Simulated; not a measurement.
Could ZnBrF exist in this structure?

Plane-wave DFT with scalar-relativistic PAW potentials. The crystal relaxes under PBEsol to R3m with a = 3.468 Å, c = 15.976 Å, 18.48 Å³/atom. No spin polarisation. The structure is a made-up candidate, not known to be the stable one.

```cif
data_structure
_symmetry_space_group_name_H-M 'R3m:H'
_symmetry_Int_Tables_number 160
_cell_length_a 3.4676
_cell_length_b 3.4676
_cell_length_c 15.9761
_cell_angle_alpha 90.000
_cell_angle_beta 90.000
_cell_angle_gamma 120.000
_cell_volume 166.36
loop_
_atom_site_label
_atom_site_type_symbol
_atom_site_symmetry_multiplicity
_atom_site_Wyckoff_symbol
_atom_site_fract_x
_atom_site_fract_y
_atom_site_fract_z
_atom_site_occupancy
Zn1 Zn 3 a 0.00000 0.00000 0.01426 1
Br1 Br 3 a 0.00000 0.00000 0.25142 1
F1 F 3 a 0.66667 0.33333 0.06766 1
```

Q: Test it against the elements, against displacements at the zone centre and against strain.

A:
- Energy over the elements: -1.386 eV/atom (PBEsol, standard states in the same functional, gases uncorrected)
- Optical modes at Γ: all 6 real, 118 to 278 cm⁻¹ (PBEsol, without the LO-TO term)
- Least eigenvalue of the elastic tensor: 2 GPa (PBEsol)

It passes all three tests. So it is a local minimum against everything tried and bound against the elements. Modes at other wave vectors, other structures and decomposition into other compounds weren't tested here.

The cell holds layers, and where no dispersion correction was added their binding is poorly described.

Timing: 6 timed runs behind this took 0.83 s to 8.2 min of wall time each (median 22 s), on 1 to 4 threads (processor not recorded). For example: PBEsol cell relaxation (3 atoms), 37 s on one thread; PBEsol elastic-constant run (3 atoms), 6.6 min on one thread; PBEsol phonon run, 8.2 min on one thread. This isn't a like-for-like benchmark. The program was a development build.
